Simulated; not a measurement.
Theory: DFT PBE, scalar-relativistic, plane waves, PAW. All cells share a 420 eV cutoff and Γ-centred k meshes spaced about 0.3 Å⁻¹ or finer (0.25 for metals, 2π included). No spin polarisation in the final relaxations.

Temperature and zero-point effects are left out. All come from trial cells, and lower structures may exist.

Question: Order these relaxed structures of Te₄O by energy, lowest first, with the energy over the lowest of them.
A.

```cif
data_structure
_symmetry_space_group_name_H-M 'P4/nmm:1'
_symmetry_Int_Tables_number 129
_cell_length_a 3.9488
_cell_length_b 3.9488
_cell_length_c 18.6055
_cell_angle_alpha 90.000
_cell_angle_beta 90.000
_cell_angle_gamma 90.000
_cell_volume 290.11
loop_
_atom_site_label
_atom_site_type_symbol
_atom_site_symmetry_multiplicity
_atom_site_Wyckoff_symbol
_atom_site_fract_x
_atom_site_fract_y
_atom_site_fract_z
_atom_site_occupancy
Te1 Te 2 c 0.00000 0.50000 0.06938 1
Te2 Te 2 c 0.00000 0.50000 0.84578 1
Te3 Te 2 c 0.50000 0.00000 0.39843 1
Te4 Te 2 c 0.00000 0.50000 0.34353 1
O1 O 2 a 0.50000 0.50000 0.00000 1
```

B.

```cif
data_structure
_symmetry_space_group_name_H-M 'Cmmm'
_symmetry_Int_Tables_number 65
_cell_length_a 6.2985
_cell_length_b 6.3568
_cell_length_c 6.7703
_cell_angle_alpha 90.000
_cell_angle_beta 90.000
_cell_angle_gamma 90.000
_cell_volume 271.07
loop_
_atom_site_label
_atom_site_type_symbol
_atom_site_symmetry_multiplicity
_atom_site_Wyckoff_symbol
_atom_site_fract_x
_atom_site_fract_y
_atom_site_fract_z
_atom_site_occupancy
Te1 Te 8 n 0.50000 0.75708 0.72827 1
O1 O 2 b 0.50000 0.00000 0.00000 1
```

C.

```cif
data_structure
_symmetry_space_group_name_H-M 'I-43m'
_symmetry_Int_Tables_number 217
_cell_length_a 6.4131
_cell_length_b 6.4131
_cell_length_c 6.4131
_cell_angle_alpha 90.000
_cell_angle_beta 90.000
_cell_angle_gamma 90.000
_cell_volume 263.75
loop_
_atom_site_label
_atom_site_type_symbol
_atom_site_symmetry_multiplicity
_atom_site_Wyckoff_symbol
_atom_site_fract_x
_atom_site_fract_y
_atom_site_fract_z
_atom_site_occupancy
Te1 Te 8 c 0.28538 0.28538 0.71462 1
O1 O 2 a 0.00000 0.00000 0.00000 1
```

D.

```cif
data_structure
_symmetry_space_group_name_H-M 'P4/mmm'
_symmetry_Int_Tables_number 123
_cell_length_a 3.1963
_cell_length_b 3.1963
_cell_length_c 13.9637
_cell_angle_alpha 90.000
_cell_angle_beta 90.000
_cell_angle_gamma 90.000
_cell_volume 142.66
loop_
_atom_site_label
_atom_site_type_symbol
_atom_site_symmetry_multiplicity
_atom_site_Wyckoff_symbol
_atom_site_fract_x
_atom_site_fract_y
_atom_site_fract_z
_atom_site_occupancy
Te1 Te 2 g 0.00000 0.00000 0.14445 1
Te2 Te 2 g 0.00000 0.00000 0.63337 1
O1 O 1 a 0.00000 0.00000 0.00000 1
```

Answer: D (0 meV/atom), A (85 meV/atom), B (159 meV/atom), C (197 meV/atom). Forms: D P4/mmm; A P4/nmm; B Cmmm; C I-43m. Counting Te atoms around O (those within 1.25 times the shortest such distance or 1.15 times the sum of covalent radii): D has O 2; A has O 4; B has O 4; C has O 4. A holds Te–Te nets (shortest 2.97 Å) (bonds between like non-metal atoms; other contacts aren't counted).

Weakly bound directions are ill-defined at this level, which has no dispersion term (P4/mmm, P4/nmm), and this can change margins and order among such cells. These runs have no spin–orbit coupling, which can matter for Te. The P4/mmm cell has imaginary phonons, to 46i cm⁻¹ on its k mesh, which in a cell without a gap can be an artefact. Without a clear test, and held by symmetry: P4/nmm, Cmmm and I-43m. Some candidate types were left out of the draw beforehand, so a known form may be missing.

Time and hardware: 8 of the runs behind this (PBE cell relaxation; inputs of 5 to 10 atoms) took 7.5 s to 2.2 min of wall time each (median 64 s), on one thread of Intel Xeon 6975P-C (Granite Rapids). Launch command: `dft run input.yaml --threads 1 --pin off --max-ram 2560MiB --backend cpu --events-out ev --progress --plain --runs-dir out`. The hosts were shared, and the program was a development build.
